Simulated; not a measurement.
## zincblende-structured TiSb

Computed with an electronic-structure code (plane waves, PAW, 420 eV cutoff): PBE, scalar-relativistic, no spin polarisation, Γ-centred 10×10×10 mesh, 0.05 eV Gaussian smearing. The datasets are the program's generated set soft_2.

```
Ti Sb
1.0
     0.00000    3.13005    3.13005
     3.13005    0.00000    3.13005
     3.13005    3.13005    0.00000
Ti Sb
1 1
Direct
  0.00000 0.00000 0.00000
  0.25000 0.25000 0.25000
```

The start was a prototype's sites filled with these elements. The Crystallography Open Database lists the compound in space group P63/mmc, so this is a trial structure.

The cell above was scaled in volume, its shape and atoms being fixed by the lattice's symmetry. Energies are counted from the cell above.

The cell is relaxed to zero pressure at this level.

```tsv
V (Å³/atom)	ΔE (meV/atom)	P from the stress (GPa)
28.979	17.05	3.42
29.439	8.76	2.39
30.052	2.10	1.13
30.666	0.00	0.00
31.279	2.02	-1.02
31.892	7.76	-1.94
32.812	22.55	-3.15
33.732	43.80	-4.19
```

Do the energies and the pressures agree? Compare −ΔE/ΔV between neighbouring points (1 meV/Å³ = 0.1602 GPa) with the mean of their pressures.

```json
{"interval (Å³/atom)": "28.98 to 29.44", "−ΔE/ΔV (GPa)": "2.9", "mean P (GPa)": "2.9"}
{"interval (Å³/atom)": "29.44 to 30.05", "−ΔE/ΔV (GPa)": "1.7", "mean P (GPa)": "1.8"}
{"interval (Å³/atom)": "30.05 to 30.67", "−ΔE/ΔV (GPa)": "0.5", "mean P (GPa)": "0.6"}
{"interval (Å³/atom)": "30.67 to 31.28", "−ΔE/ΔV (GPa)": "-0.5", "mean P (GPa)": "-0.5"}
{"interval (Å³/atom)": "31.28 to 31.89", "−ΔE/ΔV (GPa)": "-1.5", "mean P (GPa)": "-1.5"}
{"interval (Å³/atom)": "31.89 to 32.81", "−ΔE/ΔV (GPa)": "-2.6", "mean P (GPa)": "-2.5"}
{"interval (Å³/atom)": "32.81 to 33.73", "−ΔE/ΔV (GPa)": "-3.7", "mean P (GPa)": "-3.7"}
```
They differ by 0.03 GPa at most.

What do the two routes give for V0, B0 and B0′?

A third-order Birch–Murnaghan fit of the energies: V0 = 30.66 Å³/atom, B0 = 54 GPa, B0′ = 4.2. A polynomial of P in ln V, with B = −dP/d ln V at P = 0: V0 = 30.67 Å³/atom, B0 = 54 GPa, B0′ = 4.2.

B0·V0 = 53.8 GPa × 30.66 Å³ = 10.29 eV/atom sets the scale: near the minimum ΔE ≈ ½ B0 V0 x², with x = V/V0 − 1, and a pressure of 0.5 GPa squeezes the volume by about 1 %. At the ends of the curve: x = −5.5 % predicts 15.5 meV/atom and the run gives 17.1; x = +10.0 % predicts 51.7 meV/atom and the run gives 43.8. Compression costs more and expansion less than the parabola says, since the crystal stiffens as it shrinks; B0′ measures that.

For elements this heavy, spin–orbit coupling would shift levels and gaps; it isn't included here. The cell is a metal with an odd number of electrons, and spin polarisation wasn't tried.

Run times: 8 of the runs behind this (PBE single point; inputs of 2 atoms) needed 1.9 to 21 s of wall time each (median 2.4 s), on 2 threads of Arm Neoverse V2. Launch command: `dft run input.yaml --threads 2 --pin off --max-ram 2662MiB --backend cpu --events-out ev --progress --plain --runs-dir out`. The hosts were shared, so the times are rough. The program was a development build.
